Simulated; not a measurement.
**Ga, dhcp: geometry optimisation**

The calculation used an electronic-structure code, DFT, RPBE, plane waves (420 eV) with PAW, scalar-relativistic. (PAW data from PBE, frozen cores regenerated.)

k-point mesh 12×12×4, Fermi-Dirac smearing 0.1 eV, no spin polarisation. Cell and atoms relax.

Starting structure:

```yaml
crystal:
  lattice:
    - [3.02612, 0.00000, 0.00000]
    - [-1.51306, 2.62070, 0.00000]
    - [0.00000, 0.00000, 9.88330]
  atoms:
    - { symbol: Ga, position: [0.00000, 0.00000, 0.00000] }
    - { symbol: Ga, position: [0.00000, 0.00000, 0.50000] }
    - { symbol: Ga, position: [0.33333, 0.66667, 0.25000] }
    - { symbol: Ga, position: [0.66667, 0.33333, 0.75000] }
```

The pressure at the start is 0.2 GPa. By how much does the volume change?

From 19.59 to 19.70 Å³ per atom, 0.5 %. The final cell has a = 3.031 Å, c = 9.899 Å (c/a = 3.265).

How much energy does the relaxation gain?

0.1 meV per atom.

Path of the relaxation (the plane waves are chosen anew near the end, which can shift the energy a little):

| step | E − E(final) (meV/atom) | V (Å³/atom) | P (GPa) | max force (eV/Å) |
| --- | --- | --- | --- | --- |
| 0 | 0.07 | 19.595 | 0.22 | 0.000 |
| 1 | 0.03 | 19.695 | 0.00 | 0.000 |
| 2 | 0.00 | 19.695 | 0.00 | 0.000 |

Cost: the RPBE relaxation behind this (4 atoms in its input) took 12 s of wall time on 2 threads of Intel Xeon Platinum 8375C (Ice Lake). The host was shared with other jobs. The program was a development build.
